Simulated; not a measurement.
## Zn started on a Ga site next to Zn started on a Ga site in wurtzite GaN, 96 atoms, charge 0

All numbers come from an electronic-structure code (PAW, plane waves, no spin–orbit coupling) at the single k point (¼, ¼, ¼) without its symmetry partners. The atoms were relaxed with PBEsol in a fixed cell; other functionals are single points on those atoms unless said otherwise. The valence top and gap of the host come from its small cell on a dense mesh, with the band extrema sought between the mesh points, lined up by the mean potential, PBEsol gap 1.87 eV, r²SCAN gap 2.35 eV.

Cell: a = 9.548 Å, b = 11.025 Å, c = 10.371 Å, α = 90.00°, β = 90.00°, γ = 90.00°.

Nearest atoms after relaxation, from the placed atom (for vacancies from the middle of the vacant sites): N at 1.96 Å, N at 2.00 Å, N at 2.01 Å, N at 2.02 Å, Ga at 3.16 Å, Ga at 3.16 Å, Ga at 3.16 Å, Zn at 3.16 Å.

Chemical potentials μ are those of reference phases of the elements at zero temperature by the same functional (the usual solids, diamond for C, grey Sn, and the molecules H2, N2, O2, F2, Cl2, Br2 and S8).

| functional | E(defect) − E(host) − Σ nμ + q·E_VBM (eV) | monopole (eV) | alignment (eV) | formation energy at E_F = VBM (eV) | moment (μB) | wall time, shared host |
| --- | --- | --- | --- | --- | --- | --- |
| PBEsol | 5.02 | 0.00 | 0.00 | 5.02 | 2.0 | 16 s on NVIDIA H100 (relaxation) |
| r²SCAN | 5.24 | 0.00 | 0.00 | 5.24 | 2.0 | 18 s on NVIDIA H100 |

r²SCAN one-electron levels near the gap (the ten most localised at most), from the host's valence top:

| level (eV) | spin | filling | atoms sharing it | element of the atom with most weight |
| --- | --- | --- | --- | --- |
| -0.29 | up | 1.00 | 26.4 | N |
| -0.23 | down | 1.00 | 39.0 | spread |
| -0.13 | up | 1.00 | 37.5 | spread |
| -0.06 | up | 1.00 | 48.7 | spread |
| -0.04 | down | 1.00 | 19.3 | N |
| 0.11 | down | 0.00 | 23.5 | N |
| 0.15 | down | 0.00 | 22.8 | N |

The charge may sit partly in a band of the host, at the cell's one k point and not at the band edge; then the formation energy is too high and the charge correction doesn't apply as it stands.

PBEsol tends to spread a hole over several anions where a hybrid would trap it on one, and single points on PBEsol atoms lack that distortion.

All elements are taken at their own reference at once; growth conditions shift these energies, within the limits that competing phases set.

One k point and a cell of this size can leave errors of several tenths of an eV in such numbers.

Replacing two neighbouring Ga atoms by Zn leaves the nitrogen-derived valence states two electrons short, and the moment of 2.0 μB shows both holes in the same spin channel. The two empty spin-down levels carry their largest weight on N but are shared by more than twenty atoms each. This suggests acceptor holes of mainly N 2p character rather than a change in the filled Zn 3d shell. Exchange between close-lying p states can favour such parallel spins.

The positive formation energy, similar in both functionals, probably reflects the loss of strong Ga–N bonding as well as the cost of the holes. The nearest Zn–N distances, 1.96 to 2.02 Å, show no broken bond or strong off-centre shift. Zn is known as a fairly deep, localised acceptor in GaN, whereas the holes here are diffuse; residual delocalisation error in r²SCAN may contribute. Without isolated Zn acceptors and an antiparallel solution for comparison, neither a tendency to pair nor a magnetic ground state follows.
